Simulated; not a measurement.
The calculation used DFT PBE, scalar-relativistic, plane waves, PAW. Cutoff 420 eV, Γ-centred meshes of about 0.25 Å⁻¹ or finer for metals and 0.3 Å⁻¹ for insulators (2π included), Gaussian smearing. Collinear spin where magnetic atoms keep a moment.

These are static total energies at zero pressure.

Two forms of Mn3AlN4 were relaxed alike.

A. (ferromagnetic moments up to 2.6 μB)

```yaml
crystal:
  lattice:
    - [2.89734, 0.00000, 0.00000]
    - [0.00000, 2.89734, 0.00000]
    - [0.00000, 0.00000, 8.22097]
  atoms:
    - { symbol: Mn, position: [0.50000, 0.50000, 0.74189] }
    - { symbol: Mn, position: [0.00000, 0.00000, 0.50000] }
    - { symbol: Mn, position: [0.50000, 0.50000, 0.25811] }
    - { symbol: Al, position: [0.00000, 0.00000, 0.00000] }
    - { symbol: N, position: [0.00000, 0.00000, 0.24687] }
    - { symbol: N, position: [0.50000, 0.50000, 0.00000] }
    - { symbol: N, position: [0.00000, 0.00000, 0.75313] }
    - { symbol: N, position: [0.50000, 0.50000, 0.50000] }
```

B. (no moments)

```yaml
crystal:
  lattice:
    - [4.29809, 0.00000, 0.00000]
    - [0.00000, 4.29809, 0.00000]
    - [0.00000, 0.00000, 4.29809]
  atoms:
    - { symbol: Mn, position: [0.00000, 0.00000, 0.50000] }
    - { symbol: Mn, position: [0.00000, 0.50000, 0.00000] }
    - { symbol: Mn, position: [0.50000, 0.00000, 0.00000] }
    - { symbol: Al, position: [0.50000, 0.50000, 0.50000] }
    - { symbol: N, position: [0.75630, 0.75630, 0.24370] }
    - { symbol: N, position: [0.75630, 0.24370, 0.75630] }
    - { symbol: N, position: [0.24370, 0.75630, 0.75630] }
    - { symbol: N, position: [0.24370, 0.24370, 0.24370] }
```

Task: Which is lower in energy, and by how much?

Result: A is lower, by 25 meV/atom. A has Mn and Al ordered on rock salt sites, space group P4/mmm (No. 123), 8.6 Å³/atom and no gap on its mesh; B has Mn and Al ordered on zinc blende sites, space group P-43m (No. 215), 9.9 Å³/atom and no gap. Counting N atoms around Al and Mn (those within 1.25 times the shortest such distance or 1.15 times the sum of covalent radii), A has Mn 6, Al 6 and B has Mn 4, Al 4. Their magnetic states differ too, which can make part of the margin. The denser one is the lower, and pressure would at first widen the difference. In A, Mn on a site of symmetry 4mm is surrounded by 6 N at 1.99–2.12 Å; Al has 6 N at 2.03–2.05 Å; N on a site of symmetry 4mm has 1 Al at 2.03 Å and 5 Mn at 2.05–2.08 Å; 3 more sites not described. In B, Mn has 4 N at 1.85 Å; Al is surrounded by 4 N at 1.91 Å; around N lie 3 Mn at 1.85 Å and 1 Al at 1.91 Å. Both come from trial cells of a structure search, whose lowest cell (I-42m, 10.5 Å³/atom) lies 19 meV/atom below the lower of the two.

The k mesh leaves some 4 meV/atom of noise in the energy of each metallic cell. A magnetic state wasn't ruled out in cells without spin, among them P-43m. Another magnetic order may lie lower. Cells relaxed within their symmetry can be saddle points. Some structure types and database cells were kept out of the candidates from the start, so a known form may be missing.

Cost: 4 of the runs behind this (PBE cell relaxation; inputs of 8 atoms) took 52 s to 8.9 min of wall time each, on one thread of Arm Neoverse V2. Launch command: `dft run input.yaml --threads 1 --pin off --max-ram 2560MiB --backend cpu --events-out ev --progress --plain --runs-dir out`. The hosts were shared, and the program was a development build.
